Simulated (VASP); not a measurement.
Wanted: the native input for a VASP 6.6.1 run.

| Quantity | Value |
| --- | --- |
| Task | single point |
| Functional | PBE |
| Potentials or basis | VASP PAW PBE potentials, release 64 (Re) |
| Cutoff | 520 eV |
| k mesh | 6 × 6 × 1 |
| Occupations | methfessel-paxton, width 0.1 eV |
| Spin | no spin polarisation |
| Dipole correction | no |
| Further INCAR settings | ALGO = Normal; EDIFF = 1e-06; NBANDS = 54 |

The structure of Re (an interface model) lies in POSCAR:

```
Re                                      
1.0
    2.7757631600      0.0000000000      0.0000000000
   -1.3878815800      2.4038813900      0.0000000000
    0.0000000000      0.0000000000     26.8867914495
  Re            
    12
Direct
     0.0000000000000000    0.0000000000000000    0.9998901321188391
     0.3333330000000032    0.6666669999999968    0.0837719762630463
     0.0000000000000000    0.0000000000000000    0.1662280237369537
     0.3333330000000032    0.6666669999999968    0.2501098678811607
     0.6666669999999968    0.3333330000000032    0.3332234621188414
     0.0000000000000000    0.0000000000000000    0.4171053162630421
     0.6666669999999968    0.3333330000000032    0.4995613537369558
     0.0000000000000000    0.0000000000000000    0.5834431978811631
     0.3333330000000032    0.6666669999999968    0.6665568021188369
     0.6666669999999968    0.3333330000000032    0.7504386462630441
     0.3333330000000032    0.6666669999999968    0.8328946837369580
     0.6666669999999968    0.3333330000000032    0.9167765378811589
```

The cell was built by a generator and needn't be a form met in nature.

These files were run (other wordings do the same):

INCAR

```
SYSTEM = Re
PREC = Accurate
ENCUT = 520
EDIFF = 1E-6
ISMEAR = 1
SIGMA = 0.1
LREAL = .False.
LASPH = .True.
NELM = 80
ALGO = Normal
ISIF = 2
LWAVE = .False.
LCHARG = .True.
GGA = PE
LVHAR = .True.
NBANDS = 54
KPAR = 8
```

KPOINTS

```
regular mesh
0
Gamma
  6 6 1
  0 0 0
```

Potentials or basis: VASP PAW PBE potentials, release 64 (Re).

Run with:

```bash
$ cat potpaw_PBE.64/Re/POTCAR > POTCAR
$ mpirun -np 8 vasp_std > vasp.out
```

It gave:

```yaml
Pressure: 0.2 GPa
Largest_force: 0.226 eV/Å
Band_gap_on_the_k_mesh: none (metal or under the smearing width)
```

Caveat: the k mesh is coarse (spacing up to 0.44 Å⁻¹), so the values aren't converged.

Wall time 31 s on 8 MPI ranks on Intel(R) Xeon(R) 6975P-C (Granite Rapids) (shared host), peak memory 0.35 GiB a rank.
